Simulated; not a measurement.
Level of theory: DFT PBE, scalar-relativistic, plane waves, PAW. Settings: cutoff 420 eV, Γ-centred meshes spaced at most about 0.3 Å⁻¹, and about 0.25 Å⁻¹ or finer for metals (2π included), Gaussian smearing. Spin is collinear in cells that carry moments; the others ran without spin or lost their moments.

All energies are static (0 K, no zero-point motion).

Compare these two cells of ReAu2O4, each relaxed at this level.

A. (no moments)

```
CELL_PARAMETERS angstrom
-1.90247 1.90247 7.37734
1.90247 -1.90247 7.37734
1.90247 1.90247 -7.37734
ATOMIC_POSITIONS crystal
Re 0.50000 0.50000 0.00000
Au 0.75000 0.25000 0.50000
Au 0.25000 0.75000 0.50000
O 0.37447 0.37447 0.00000
O 0.62553 0.62553 0.00000
O 0.00000 0.50000 0.50000
O 0.50000 0.00000 0.50000
```

B. (no moments)

```
CELL_PARAMETERS angstrom
-3.77086 3.77086 2.75143
3.77086 -3.77086 2.75143
3.77086 3.77086 -2.75143
ATOMIC_POSITIONS crystal
Re 0.50000 0.50000 0.00000
Au 0.50000 0.00000 0.50000
Au 0.00000 0.50000 0.50000
O 0.50000 0.74054 0.24054
O 0.50000 0.25946 0.75946
O 0.74054 0.50000 0.24054
O 0.25946 0.50000 0.75946
```

Question: Which would you expect to be lower, and how large is the difference?

Answer: A is lower, by 144 meV/atom. A has space group I4/mmm (No. 139), 15.3 Å³/atom and no gap on its mesh; B has space group I4/mmm (No. 139), 22.4 Å³/atom and no gap. Counting O atoms around Au and Re (those within 1.25 times the shortest such distance or 1.15 times the sum of covalent radii; the shortest distance is added where it is long for a bond), A has Re 6, Au 4 from 2.6 Å and B has Re 4, Au 2. The denser one is the lower, and pressure would at first widen the difference. In A, Re is surrounded by 6 O at 1.85–1.90 Å; Au has 4 O at 2.64 Å and 4 Au at 2.69 Å; O on a site of symmetry 4mm is surrounded by 1 Re at 1.85 Å, 4 Au at 2.64 Å and 4 O at 2.66 Å; 1 more site not described. In B, around Re lie 4 O at 1.81 Å; Au is surrounded by 2 O at 1.96 Å; around O lie 1 Re at 1.81 Å and 1 Au at 1.96 Å. Both come from invented guesses.

Spin–orbit coupling, which can matter for Au and Re, is left out. In I4/mmm at 15.3 Å³/atom an odd number of electrons in the primitive cell allows no gap without spin; a larger cell or a magnetic state could open one. A magnetic state wasn't ruled out in cells without spin, among them I4/mmm at 15.3 Å³/atom. The magnetic state reached may not be the lowest. Cells relaxed within their symmetry can be saddle points. Some structure types and database cells were kept out of the candidates from the start, so a known form may be missing.
